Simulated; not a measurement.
BP built on the wurtzite prototype, relaxed with r2SCAN. It is hexagonal, P6_3mc (No. 186); conventional cell a = 3.191 Å, c = 5.295 Å, 11.67 Å³ an atom. B has 4 P at 1.96–1.98 Å; P has 4 B at 1.96–1.98 Å.

The axes x, y and z are those of this cell:
```xyz
4
Lattice="3.1908 0.0000 0.0000 -1.5954 2.7633 0.0000 0.0000 0.0000 5.2954" Properties=species:S:1:pos:R:3 pbc="T T T"
B     0.0000    1.8422    0.0023
B     1.5954    0.9211    2.6500
P     0.0000    1.8422    1.9835
P     1.5954    0.9211    4.6312
```

Unstrained: The PBE gap is indirect, 1.038 eV (Γ to K), below the direct gap of 2.745 eV at Γ. The r2SCAN gap is indirect, 1.192 eV (Γ to K), below the direct gap of 2.902 eV at Γ. HSE06 gives an indirect gap of 1.701 eV, from Γ to K; the least direct gap is 3.625 eV at Γ. Meshes: PBE 12×12×6, r2SCAN 12×12×6, HSE06 6×6×4. Strains are changes of length per length. After each strain the atoms were relaxed again with r2SCAN within the symmetry that the strain leaves, so tilts or polar shifts that break it weren't tested; points keep the names that they have in the unstrained zone. Values at 0 K without nuclear motion; spin polarisation is off, and the phase may be a hypothetical one.

Problem. Apply uniaxial +2.0 % along z, other directions held. How far does the gap move, against the unstrained cell?

Solution. PBE: the gap goes from 1.038 to 1.062 eV (+0.024 eV); with r2SCAN the top three valence levels at Γ, grouped 2+1 from the top over 468 meV, become 2+1 over 565 meV. r2SCAN: the gap goes from 1.192 to 1.216 eV (+0.024 eV). HSE06: the gap goes from 1.701 to 1.731 eV (+0.030 eV). The r2SCAN energy rises by 6.6 meV an atom.

Problem. For epitaxial -1.5 % in the xy plane, how far does the free direction move, and what happens to the gap?

Solution. The normal strain at zero normal stress is +0.14 %, 0.10 of the in-plane strain with the sign turned. PBE: the gap goes from 1.038 to 0.826 eV (-0.212 eV); with r2SCAN the top three valence levels at Γ, grouped 2+1 from the top over 468 meV, become 2+1 over 633 meV. r2SCAN: the gap goes from 1.192 to 0.979 eV (-0.213 eV). HSE06: the gap goes from 1.701 to 1.482 eV (-0.219 eV).

Problem. Estimate what uniaxial +2.0 % along x, other directions held does to the gap.

Solution. PBE: the gap goes from 1.038 to 0.861 eV (-0.177 eV); the edges move from Γ → K to Γ → M [(0, 1/2, 0)]; the M points, equivalent before, split by 336 meV, and the conduction bottom lies at those like (0, 1/2, 0); with r2SCAN the top three valence levels at Γ, grouped 2+1 from the top over 468 meV, become 1+1+1 over 472 meV. r2SCAN: the gap goes from 1.192 to 1.019 eV (-0.173 eV); the edges move from Γ → K to Γ → M [(0, 1/2, 0)]; the M points, equivalent before, split by 355 meV, and the conduction bottom lies at those like (0, 1/2, 0). HSE06: the gap goes from 1.701 to 1.564 eV (-0.137 eV); the edges move from Γ → K to Γ → M [(0, 1/2, 0)]; the M points, equivalent before, split by 350 meV, and the conduction bottom lies at those like (0, 1/2, 0). The r2SCAN energy rises by 6.0 meV an atom.

Problem. Estimate what epitaxial -0.5 % in the xy plane, free normal strain +0.04 % does to the gap.

Solution. PBE: the gap goes from 1.038 to 0.971 eV (-0.067 eV); with r2SCAN the top three valence levels at Γ, grouped 2+1 from the top over 468 meV, become 2+1 over 516 meV. r2SCAN: the gap goes from 1.192 to 1.125 eV (-0.067 eV). HSE06: the gap goes from 1.701 to 1.632 eV (-0.069 eV). The r2SCAN energy rises by 0.9 meV an atom.

The meshes of the hybrids are coarse, so their gaps aren't converged to the digits shown.

The splittings at Γ are without spin-orbit coupling, which regroups them where it is of like size or larger.

Wall-clock times with 4 atoms in the input: PBE single point (5 runs), 1.9 to 4.6 s each; r2SCAN single point (5 runs), 3.3 to 8.1 s each; HSE06 single point (5 runs), 23 to 42 s each. They ran on 4 threads of Intel Xeon at 2.7 GHz. Launch command: `dft run input.yaml --threads 4 --pin off --max-ram 4608MiB --backend cpu --events-out ev --progress --plain --runs-dir out`. Each time covers all that its run computed. The hosts were shared, and the program was a development build.
